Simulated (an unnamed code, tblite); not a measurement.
KPbI$_{3}$: GFN1-xTB, run from Python

These are simulated results from tblite 0.8.0, not measurements. The cell was built from a prototype and was relaxed with r2SCAN in plane waves (unnamed code). It may be hypothetical. All runs are without spin polarisation.

Space group Pm-3m (No. 221), cubic; a = 6.328 Å in the conventional setting, 50.67 Å³ an atom. K has 12 I at 4.47 Å; Pb has 6 I at 3.16 Å; I has 2 Pb at 3.16 Å and 4 K at 4.47 Å.

tblite solves periodic systems at the zone centre alone, so the script builds a cluster of 2×2×2 conventional cells (40 atoms), which folds in a coarse mesh of k points.

Input script:

```python
import json
from ase import Atoms
from ase.build import make_supercell
from ase.units import Bohr, GPa, Hartree
from tblite.interface import Calculator

atoms = Atoms(['K', 'Pb', 'I', 'I', 'I'],
              cell=[[6.32768672, 0.0, 0.0], [0.0, 6.32768672, 0.0], [0.0, 0.0, 6.32768672]],
              scaled_positions=[[0.0, 0.0, 0.0], [0.5, 0.5, 0.5], [0.5, 0.5, 0.0], [0.5, 0.0, 0.5], [0.0, 0.5, 0.5]],
              pbc=True)
cluster = make_supercell(atoms, [[2, 0, 0], [0, 2, 0], [0, 0, 2]])
calc = Calculator('GFN1-xTB', cluster.numbers, cluster.positions / Bohr, lattice=cluster.cell[:] / Bohr, periodic=cluster.pbc)
calc.set('temperature', 0.02 / Hartree)
calc.set('max-iter', 150)
res = calc.singlepoint()
levels = res.get('orbital-energies') * Hartree
nv = round(res.get('orbital-occupations').sum() / 2)
cells = len(cluster) // len(atoms)
out = {'energy_per_cell': res.get('energy') * Hartree / cells, 'homo': levels[nv - 1], 'lumo': levels[nv],
       'stress': (-res.get('virial') * Hartree / cluster.get_volume() / GPa).tolist(), 'charges': res.get('charges')[:len(atoms)].tolist(), 'electrons': 2 * nv / cells}
json.dump(out, open('results.json', 'w'))
for key, value in out.items():
    print(key, value)
```

Command: `python run.py`.

Output:

```
------------------------------------------------------------
  cycle        total energy    energy error   density error
------------------------------------------------------------
      1     -110.9363792161  -1.1074860E+02   5.4516968E-01
      2     -112.6407127819  -1.7043336E+00   1.8738278E-01
      3     -112.6204645199   2.0248262E-02   7.8599498E-02
      4     -112.2120788641   4.0838566E-01   1.2955635E-01
      5     -112.6752613321  -4.6318247E-01   3.7899587E-02
      6     -112.6925512976  -1.7289965E-02   3.7074211E-03
      7     -112.6926669472  -1.1564962E-04   1.4413020E-03
      8     -112.6926882194  -2.1272217E-05   2.5959754E-05
      9     -112.6926880962   1.2321981E-07   1.1271307E-04
     10     -112.6926881673  -7.1104807E-08   7.6935719E-05
     11     -112.6926882286  -6.1327086E-08   1.0350188E-06
------------------------------------------------------------

energy_per_cell -383.3155301891062
homo -0.6418637083802949
lumo -0.12266319126179406
stress [[-0.7008223696071209, -8.547502066185198e-05, -8.547502066243432e-05], [-8.547502066183469e-05, -0.7008223696071021, -8.547502066051634e-05], [-8.5475020662412e-05, -8.547502066050823e-05, -0.7008223696070903]]
charges [0.2962259168605004, 0.6801601914507693, -0.3252629535405534, -0.3252629535405557, -0.3252629535405578]
electrons 26.0
```

The cycle table is in hartree for the whole cluster, and the lines after it are in eV (the energy for one cell). The printed stress is in GPa and positive in compression, and the pressure is its mean diagonal.

GFN1-xTB gives a gap of 0.52 eV. On the same cell, plane-wave PBE (unnamed code, 4×4×4 k points and the special points) gives a gap of 1.39 eV and r2SCAN a gap of 1.70 eV; on shared hosts these took about 9.7 and 20 core-seconds on the 5-atom cell. Spin-orbit coupling, left out in all these runs, can cut or reorder the gap by tenths of an eV, up to about 1 eV with Pb or Bi. xTB was fitted to molecules, so gaps, charges and pressures of solids can be far off, and the gap also depends on the size of the cluster.

The same script was run on cells scaled at fixed shape and fractional coordinates:

```csv
volume (Å³/atom),energy (meV/atom),"pressure (GPa, positive in compression)",gap (eV)
44.59,42.9,2.76,0.03
47.63,4.0,1.21,0.15
50.67,0.0,-0.70,0.52
53.71,27.5,-2.12,0.79
56.75,78.3,-3.16,0.97
```

The pressure crosses zero near 49.6 Å³/atom, but the curve is too rough for a fit.

xTB was fitted mostly to molecules, and a small cluster samples few k points, so gaps, pressures and kinks along a curve can be far from a solid's.

Spin-orbit coupling is left out; in compounds of Pb, Bi, Tl or Hg it can lower a gap by up to about 1 eV, split its edges or invert the bands.
